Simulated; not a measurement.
All numbers below come from an electronic-structure code, DFT PBE, scalar-relativistic, plane waves, PAW. Cutoff 420 eV, Γ-centred meshes of about 0.25 Å⁻¹ or finer for metals and 0.3 Å⁻¹ for insulators (2π included), Gaussian smearing. Collinear spin where magnetic atoms keep a moment.

All energies are static (0 K, no zero-point motion).

Two forms of RhCl4 were relaxed alike.

A. (ferromagnetic moments up to 0.9 μB)

```xyz
5
Lattice="-2.4347 2.4347 5.5104 2.4347 -2.4347 5.5104 2.4347 2.4347 -5.5104" Properties=species:S:1:pos:R:3 pbc="T T T"
Rh    0.0000    0.0000    0.0000
Cl    0.0000    0.0000    2.2495
Cl    0.0000    0.0000    8.7712
Cl    0.0000    2.4347    0.0000
Cl    2.4347    0.0000    0.0000
```

B. (ferromagnetic moments up to 0.2 μB)

```xyz
5
Lattice="4.1884 -4.8683 0.0000 4.1884 4.8683 0.0000 0.0000 0.0000 3.4491" Properties=species:S:1:pos:R:3 pbc="T T T"
Rh    0.0000    0.0000    0.0000
Cl    4.1884   -3.2549    1.7245
Cl    4.1884    3.2549    1.7245
Cl    2.2826    0.0000    0.0000
Cl    6.0943    0.0000    0.0000
```

Question: Which form is favoured at zero pressure, and by what margin per atom?

Answer: B is lower, by 241 meV/atom. A has space group I4/mmm (No. 139), 26.1 Å³/atom and no gap on its mesh; B has space group Cmmm (No. 65), 28.1 Å³/atom and no gap. Counting Cl atoms around Rh (those within 1.25 times the shortest such distance or 1.15 times the sum of covalent radii, 1.27 where that leaves under three), A and B both have Rh 6. Both come from trial cells of a structure search.

Weakly bound directions are ill-defined at this level, which has no dispersion term (I4/mmm, Cmmm), and this can change margins and order among such cells. Another magnetic order may lie lower. Cells relaxed within their symmetry can be saddle points.

Wall time of the runs, where recorded: PBE cell relaxation (2 runs, 5 atoms), 45 s to 2.9 min each on one thread; PBE phonon run, 4.3 min on 3 threads. They ran on Intel Xeon 6975P-C (Granite Rapids). Launch command of the longest: `dft run input.yaml --threads 3 --pin off --max-ram 7680MiB --backend cpu --events-out ev --progress --plain --runs-dir out`. Each time covers all that its run computed. The hosts were shared, and the program was a development build.
